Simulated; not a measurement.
A ZrCoNiMoO₄ cell: elements on a rock salt lattice, relaxed.

```
CELL_PARAMETERS angstrom
-4.36477 4.43323 -0.15637
-4.21889 -0.01049 4.57290
-0.12487 4.15198 4.43754
ATOMIC_POSITIONS crystal
O 0.70999 0.72783 0.76250
O 0.19846 0.78939 0.72236
O 0.67142 0.30700 0.84913
O 0.80476 0.75557 0.17682
O 0.29046 0.29205 0.70791
O 0.22314 0.75129 0.20220
O 0.80208 0.13831 0.25327
O 0.26585 0.23899 0.22635
Co 0.51639 0.46158 0.13831
Co 0.59703 0.49788 0.48483
Ni 0.92429 0.09088 0.53725
Ni 0.48074 0.95628 0.50557
Zr 0.50647 0.98693 0.99426
Zr 0.00470 0.47962 0.98399
Mo 0.01515 0.03797 0.92811
Mo 0.98015 0.49346 0.53423
```

Method: DFT PBE, scalar-relativistic, plane waves, PAW.

Cutoff 420 eV; k points 6×6×7 on the computed 16-atom cell (Γ-centred); Gaussian smearing, width 0.10 eV; collinear spin from starting moments 0 0 0 0 0 0 0 0 3 3 2 2 0 0 0 0 μB.

Task: Describe its local order.

Result: Counting as bonded all pairs within 1.2 times the summed covalent radii, but none from a metal cation to another cation:

| atom → neighbour | mean count | mean length (Å) | spread (Å) |
| --- | --- | --- | --- |
| Co → O | 4.00 | 2.08 | 0.10 |
| Mo → O | 6.00 | 2.19 | 0.14 |
| Ni → O | 3.50 | 2.10 | 0.09 |
| O → Co | 1.00 | 2.08 | 0.10 |
| O → Mo | 1.50 | 2.19 | 0.14 |
| O → Ni | 0.88 | 2.10 | 0.09 |
| O → Zr | 1.50 | 2.21 | 0.05 |
| Zr → O | 6.00 | 2.21 | 0.05 |

Angles between all pairs of such bonds at an atom (mean ± spread): 106 ± 28° at Co, 104 ± 31° at Mo, 113 ± 36° at Ni, 106 ± 29° at O, 106 ± 33° at Zr.

Task: Does it have a gap?

Result: It has no gap on the mesh. It lies 1.25 eV/atom below the elements' standard states (static lattices, no corrections for gases). One magnetic start was tried.

The final mesh leaves forces up to 0.41 eV/Å and stresses up to 10.4 GPa: the relaxation ran on a coarser mesh, so the cell's shape, its bonds and its energy belong partly to that mesh.

The relaxation stopped before its thresholds.

Moments started parallel, and an antiferromagnetic order may lie lower.

Cost: 2 runs of about 68 core-minutes in all (earlier runs that led there not counted), on AMD EPYC 7R43 (Zen 3) (shared hosts).